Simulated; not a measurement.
## C, dhcp: geometry optimisation

Computed with an electronic-structure code, DFT, PBE, plane waves (420 eV) with PAW, scalar-relativistic.

k-point mesh 17×17×5, Fermi-Dirac smearing 0.1 eV, no spin polarisation. Cell and atoms relax.

Starting structure:

```
C
1.0
     2.10720    0.00000    0.00000
    -1.05360    1.82488    0.00000
     0.00000    0.00000    6.88210
C
4
Direct
  0.00000 0.00000 0.00000
  0.00000 0.00000 0.50000
  0.33333 0.66667 0.25000
  0.66667 0.33333 0.75000
```

Question: The pressure at the start is 13.8 GPa. By how much does the volume change?

Answer: From 6.62 to 10.50 Å³ per atom, 58.7 %. The final cell has a = 1.719 Å, c = 16.406 Å (c/a = 9.541).

The cell has left the dhcp structure type; it ends in P6_3/mmc.

Question: How much energy does the relaxation gain?

Answer: 635.2 meV per atom.

Timing: the PBE relaxation behind this (4 atoms in its input) took 2.7 min of wall time on one thread (processor not recorded). The program was a development build.
